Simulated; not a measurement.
**Calculated with an electronic-structure code: CuSe2, single run**

Launch command:

```bash
dft run input.yaml --threads 1 --pin off --max-ram 2560MiB --backend cpu --events-out ev --progress --plain --runs-dir out
```

input.yaml:

```yaml
crystal:
  lattice:
    - [3.145584, 0.0, 0.0]
    - [0.0, 3.145584, 0.0]
    - [0.0, 0.0, 6.490129]
  atoms:
    - { symbol: Se, position: [0.5, 0.5, 0.295] }
    - { symbol: Se, position: [0.5, 0.5, 0.705] }
    - { symbol: Cu, position: [0.0, 0.0, 0.0] }
  symmetry: { tolerance: 0.0003 }
kpoints:
  mp_grid: { grid: [6, 6, 3], shift: [0, 0, 0] }
magnetization:
  spin_polarized: false
scf:
  occupations: { method: cold, width: 0.0979 }
  initial_density: { chi_scale: 0.1 }
hamiltonian:
  pseudopotentials: { kind: paw }
  xc: pbe
basis:
  ecutwfc: 420
output:
  forces: true
  stress: true
  eigenvalues: true
  write_density: true
  write_potential: true
  elf: true
  volumetric_format: npy
```

Origin of the cell: a known structure type with other elements, at an estimated volume, so it need not be a known compound.

Output (shortened):

```
Pseudopotentials: kind: paw
Pseudopotential: Se, paw, valence charge 16, recommended cutoff 420 eV (normal), Se.paw
Pseudopotential: Cu, paw, valence charge 19, recommended cutoff 420 eV (normal), Cu.paw
Functional definition: PBE
  exchange = pbe_x(kappa = kappa, mu = beta*pi^2/3)
  correlation = pbe_c(beta = beta)
Crystal: 3 atoms, lattice volume = 64.218 Å³
Basis set: ecut = 420 eV, 1253 PW (Γ), exchange–correlation on 48×48×90 points (8 copies of the dense FFT grid, shifted against one another)
Bands: 31, of which v1, the nominal top of the filled ones, is band 26 counted from 1 (25 counted from 0)
Symmetry: 16 space group operations
Space group: P4/mmm (ITA 123), of the structure as read, at distance tolerance 1.2e-3 Å
k-points: 20 of 108
[… 4 lines left out …]
Initial density: superposition of atomic densities (chi_scale 0.1, normalization cell, long waves kept (reshape's long-wave potential 0.29 eV rms))
Functional: x = pbe(κ = 0.804, μ = 0.219515), c = pbe(β = 0.066725)
SCF iter   1: F=—  HF=-17564.248720 eV  Δρ=8.90e-2  dr2=1.08e1
SCF iter   2: F=—  HF=-17564.142230 eV  S|Δr|=    0.00e0  Δρ=2.34e-1  dr2=2.55e1  defer=26  recentre
SCF iter   3: F=—  HF=-17563.021091 eV  S|Δr|=    0.00e0  Δρ=7.93e-2  dr2=4.37e0  defer=19
SCF iter   4: F=—  HF=-17562.224501 eV  S|Δr|=    0.00e0  Δρ=2.38e-2  dr2=5.52e-1  defer=23
SCF iter   5: F=—  HF=-17562.140567 eV  S|Δr|=    0.00e0  Δρ=4.76e-3  dr2=7.51e-3  defer=23
SCF iter   6: F=—  HF=-17562.141578 eV  S|Δr|=    0.00e0  Δρ=2.53e-3  dr2=3.17e-3  defer=23
SCF iter   7: F=—  HF=-17562.141486 eV  S|Δr|=    0.00e0  Δρ=3.69e-4  dr2=5.04e-5  defer=23
SCF iter   8: F=—  HF=-17562.141509 eV  S|Δr|=    0.00e0  Δρ=1.42e-4  dr2=1.40e-5  defer=23
SCF iter   9: F=—  HF=-17562.141507 eV  S|Δr|=    0.00e0  Δρ=1.60e-5  dr2=4.60e-7  defer=23
SCF iter  10: F=—  HF=-17562.141507 eV  S|Δr|=    0.00e0  Δρ=1.32e-5  dr2=1.03e-7
SCF iter  11: F=-17562.141507 eV  HF=-17562.141507 eV  S|Δr|=    0.00e0  Δρ=4.74e-6  dr2=1.41e-8
SCF 1 converged in 11 iterations: F = -17562.141507 eV  dr2 = 1.41e-8
SCF converged after 11 iterations
Stability not checked: this state was not tested for a lower state beside it, because cold or Methfessel-Paxton smearing, or corrected tetrahedra, fill the levels in a way that the test cannot read (fill_not_monotonic; […]
Free energy (F): -17562.141507 eV
Harris-Foulkes:  -17562.141507 eV  (|F-HF|=1.23e-8)
Internal energy: -17562.143446 eV  (E = F + TS)
E sigma→0 (E₀):  -17562.142153 eV
Entropy (-TS):   0.001939 eV (0.646 meV/atom)
Fermi energy:    9.502035 eV
--- Per-component energies (eV) ---
  E_band       = -1226.917485
  E_kinetic    = 529.312240
  E_local      = -9821.519778  (includes V_loc(G=0)·N_el)
  E_nonlocal   = -785.411959
  E_hartree    = 4597.242253
  E_xc         = -292.458855
  E_vxc        = -304.476226  (∫ρ·V_xc dr)
  E_paw        = -5498.856356  (= ΣΔE_a)
  E_vpaw       = -39.295145  (= ΣTr[D̂ρ^β])
  E_aug_tail   = -0.000951  (compensation charges beyond the density's cutoff)
  E_ewald      = -6290.450041
  E_smearing   = 0.001939  (= −TS)
  Σ components = -17562.141507   (vs F -17562.141507, Δ=0.00e0)
--- Forces (eV/Å), atoms counted from 1 ---
  atom   1  Se     0.000000     0.000000    -0.892376
  atom   2  Se     0.000000     0.000000     0.892376
  atom   3  Cu    -0.000000    -0.000000     0.000000
  max |Σ_I F_I| component: 0.0 eV/Å
--- Stress (GPa, compression-positive) ---
       -5.673025       0.000000       0.000000
        0.000000      -5.673025       0.000000
        0.000000       0.000000      -6.145826
  P = ⅓ Tr σ = -5.8306 GPa (-58.306 kbar)
```

Caveats: no moments, though an odd count or open d shells may carry them; the k mesh is coarse if the cell is a metal.

The run took 4.2 s on 1 thread of Arm Neoverse V1, on a shared host, peak memory 0.33 GiB, from the program's own first density.
